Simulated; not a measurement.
## Competing defect configurations in spinel MgGa2O4, charge +2

Calculated with an electronic-structure code (density functional theory, PAW, plane waves); no spin–orbit coupling unless a column names it. Supercell Mg8Ga17O32, charge +2, a = 8.360 Å, b = 8.360 Å, c = 8.360 Å, α = 90.00°, β = 90.00°, γ = 90.00°, the single k point (¼, ¼, ¼). All starts hold the same atoms, so total energies compare directly. Each was relaxed with PBEsol in a fixed cell; other functionals are single points on PBEsol atoms.

Starts (places in fractions of the cell):
- start 1: Ga started at a second open point at (0.620, 0.381, 0.130)
- start 2: Ga started in the widest void at (0.500, 0.710, 0.290)
- start 3: an added Ga started as a split pair with a Ga atom at (0.500, 0.500, 0.500)
- start 4: Ga started on a Mg site and Mg started in the widest void, 2.00 Å apart at the start at (0.875, 0.375, 0.375; 0.114, 0.375, 0.375)
- start 5: Ga started midway between two neighbours at (0.494, 0.494, 0.381)
- start 6: Ga started on an O site and O started in the widest void, 3.88 Å apart at the start at (0.489, 0.489, 0.261; 0.617, 0.368, 0.831)

Question: Which start is likely to end lowest, and by about how much?

Answer: PBEsol: start 2, start 4 (one structure), by 0.75 eV over the next; r²SCAN: start 2, start 4 (one structure), by 0.62 eV over the next.

| start | PBEsol energy above the lowest (eV) | r²SCAN energy above the lowest (eV) | moment (μB, PBEsol) | nearest atoms at the end (Å) |
| --- | --- | --- | --- | --- |
| start 1 | 0.75 | 0.62 | 1.0 | O 1.86, O 1.92, O 1.93, O 1.93 |
| start 2 | 0.00 | 0.00 | 1.0 | O 1.84, O 1.97, O 1.98, O 2.45 |
| start 3 | 0.75 | 0.63 | 1.0 | O 1.86, O 1.92, O 1.93, O 1.93 |
| start 4 | 0.00 | 0.00 | 1.0 | O 1.84, O 1.97, O 1.98, O 2.45 |
| start 5 | 0.75 | 0.63 | 1.0 | O 1.86, O 1.92, O 1.93, O 1.93 |
| start 6 | 4.99 | 5.49 | 1.0 | O 2.02, O 2.41, O 2.63, Mg 2.70 |

The functionals agree on the lowest. By r²SCAN the Boltzmann weight of the second against the lowest is about 0.0007 at 1000 K, before site counts and vibrations. In start 2, start 4, start 5, start 6 an atom moved over 1.2 Å, so the end is another structure than the start's name says.

Nearest atoms count from the first placed atom, else from the first vacant site. Each end is a point of small forces, not tested as a minimum, and a lower structure may exist that no start reached.

Time and hardware: 12 timed runs behind this (inputs of 57 atoms) needed 5.9 to 32 s of wall time each (median 11 s), on one NVIDIA GB300 GPU, with 8 threads of Arm Neoverse V2. For example: r2SCAN single point (6 runs), 5.9 to 6.4 s each; PBEsol relaxation (5 runs), 16 to 31 s each. Launch command: `dft run in.yaml --threads 8 --pin off --max-ram 118750MiB --runs-dir r --events-out ev --progress --plain --backend cuda --devices 0,`. The times give a sense of scale, and aren't a controlled comparison. The hosts were shared with other jobs. The program was a development build.
